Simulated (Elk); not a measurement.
An alchemical path at a fixed count of electrons

In a virtual crystal each site holds one averaged atom with a fractional nuclear charge, a model of a random alloy or of doping without local disorder.

The cell is held:

```
cell (Å)
  2.8459 0.0000 0.0000
  0.0000 2.8459 0.0000
  0.0000 0.0000 2.8459
atom  nuclear charge  fractional position
  1  30.58  0.0000 0.0000 0.0000
  2  28.42  0.5000 0.5000 0.5000
```

This is a prototype cell at a chosen volume, and whether it is the ground state is a separate question.

Computed with Elk 11.2.3 (with local patches); functional LDA, scalar-relativistic. Settings: a Γ-centred 12×12×12 k mesh, Fermi–Dirac smearing of 0.054 eV, R·Kmax = 7.5, lmax = 8, sphere radii Z=30.58 2.21, Z=28.42 2.21 bohr, no spin polarisation. Methods: all-electron APW+lo with Dirac cores.

Spin polarisation is left out, though a magnetic state may lie lower. Elk's basis wasn't converged run by run.

Atoms 1, 2 change charge, one up and one down. A fractional atom takes the basis of the next heavier element. N(EF) comes from the interpolated density of states, gaps from the mesh and a band path.

```csv
charges,gap (eV),"N(EF), interpolated DOS (states/eV/atom)","sphere electrons − Z, atom 1",interstitial electrons
"27.58 (Co–Ni), 31.42 (Ga–Ge)",0.00,0.73,-0.958,2.623
"28.08 (Ni–Cu), 30.92 (Zn–Ga)",0.00,0.43,-0.964,2.504
"28.58 (Ni–Cu), 30.42 (Zn–Ga)",0.00,0.30,?,2.390
"29.08 (Cu–Zn), 29.92 (Cu–Zn)",0.00,?,-1.062,2.311
"29.58 (Cu–Zn), 29.42 (Cu–Zn)",0.00,0.23,-1.162,2.289
"30.08 (Zn–Ga), 28.92 (Ni–Cu)",0.00,0.25,-1.292,2.330
"30.58 (Zn–Ga), 28.42 (Ni–Cu)",0.00,0.33,-1.440,2.424
```

Task: What belongs in the row "29.08 (Cu–Zn), 29.92 (Cu–Zn)", column "N(EF), interpolated DOS (states/eV/atom)"?

Result: 0.24.

Task: What belongs in the row "28.58 (Ni–Cu), 30.42 (Zn–Ga)", column "sphere electrons − Z, atom 1"?

Result: -0.998.

Time and hardware: 7 timed runs behind this (inputs of 2 atoms) took 38 to 48 s of wall time each (median 46 s), on one thread of Arm Neoverse N1. Launch command: `OMP_NUM_THREADS=1 elk`. The hosts were shared with other jobs, which can slow a run.
